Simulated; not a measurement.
**Polymorphs of HfNb3F**

Theory: DFT PBE, scalar-relativistic, plane waves, PAW. All cells share a 420 eV cutoff and Γ-centred k meshes spaced at most about 0.3 Å⁻¹ (about 0.25 or finer for metals, 2π included). No spin polarisation.

Formation energies are uncorrected and refer to the elements' standard structures at the same level (F₂ as a molecule).

All energies are static (0 K, no zero-point motion). Only the structures computed here compete, so a lower one can exist. These runs have no spin–orbit coupling, which can matter for Hf. A magnetic state wasn't ruled out in cells without spin, among them Pm-3m at 17.2 Å³/atom, P-6m2 at 19.7 Å³/atom, P4mm, Cmmm, P-6m2 at 34.6 Å³/atom and others.

Invented guesses were relaxed alike, and ends that match in structure were merged. ΔE counts from the first row. Coordination counts Hf or Nb atoms around F (for each partner element, those within 1.25 times its shortest distance or 1.15 times the sum of covalent radii, where it is the nearest in units of that sum or under 1.3; the shortest distance is added where it is long for a bond). The ends were matched against large subsets of the Crystallography Open Database and the Materials Project, so a missing match doesn't prove that a structure is unreported.

| # | reached from | type and space group | atoms | Å³/atom | coordination | ΔE (meV/atom) | gap on mesh (eV) | in databases |
| --- | --- | --- | --- | --- | --- | --- | --- | --- |
| 1 | SmBRh3 type (Pm-3m) | antiperovskite, Pm-3m (No. 221) | 5 | 17.2 | F 6 | 0 | 0.00 | no match |
| 2 | random cell | P-6m2 (No. 187) | 5 | 19.7 | F 3 | 368 | 0.00 | no match |
| 3 | RbNbO3 type (P4mm) | P4mm (No. 99) | 5 | 25.1 | F 4 | 575 | 0.00 | no match |
| 4 | random cell | Cmmm (No. 65) | 5 | 22.9 | F 2 | 871 | 0.00 | no match |
| 5 | random cell | P-6m2 (No. 187) | 5 | 34.6 | F 3 | 950 | 0.00 | no match |
| 6 | KMgF3 type (Pm-3m) | antiperovskite, Pm-3m (No. 221) | 5 | 24.6 | F 12 from 3.5 Å | 1837 | 0.00 | no match |

The lowest: Space group Pm-3m (No. 221), cubic, a = 4.412 Å. Hf has 12 Nb at 3.12 Å; Nb is surrounded by 2 F at 2.21 Å, 4 Hf at 3.12 Å and 8 Nb at 3.12 Å; around F lie 6 Nb at 2.21 Å. Its energy over the elements is −0.09 eV/atom. A negative formation energy is needed for stability but isn't enough: competing phases decide. An observed structure of this formula, if there is one, may be missing.

```cif
data_structure
_symmetry_space_group_name_H-M 'P 1'
_symmetry_Int_Tables_number 1
_cell_length_a 4.4123
_cell_length_b 4.4123
_cell_length_c 4.4123
_cell_angle_alpha 90.000
_cell_angle_beta 90.000
_cell_angle_gamma 90.000
_cell_volume 85.90
loop_
_atom_site_label
_atom_site_type_symbol
_atom_site_fract_x
_atom_site_fract_y
_atom_site_fract_z
_atom_site_occupancy
Hf1 Hf 0.00000 0.00000 0.00000 1
Nb1 Nb 0.00000 0.50000 0.50000 1
Nb2 Nb 0.50000 0.00000 0.50000 1
Nb3 Nb 0.50000 0.50000 0.00000 1
F1 F 0.50000 0.50000 0.50000 1
```

The second: Space group P-6m2 (No. 187), hexagonal, a = 3.461 Å, c = 9.477 Å. Hf is surrounded by 6 Nb at 2.99 Å and 6 Hf at 3.46 Å; around Nb on a site of symmetry 3m lie 1 Nb at 2.51 Å, 3 Hf at 2.99 Å, 3 F at 3.21 Å and 6 Nb at 3.46 Å; Nb on a site of symmetry -6m2 has 3 F at 2.00 Å, 2 Nb at 2.51 Å and 6 Nb at 3.46 Å; F has 3 Nb at 2.00 Å. Counting Hf or Nb atoms around F, the first has F 6 and the second has F 3. Cells relaxed within their symmetry can be saddle points. Some types were kept out of the candidates beforehand, so the set may lack a known form.
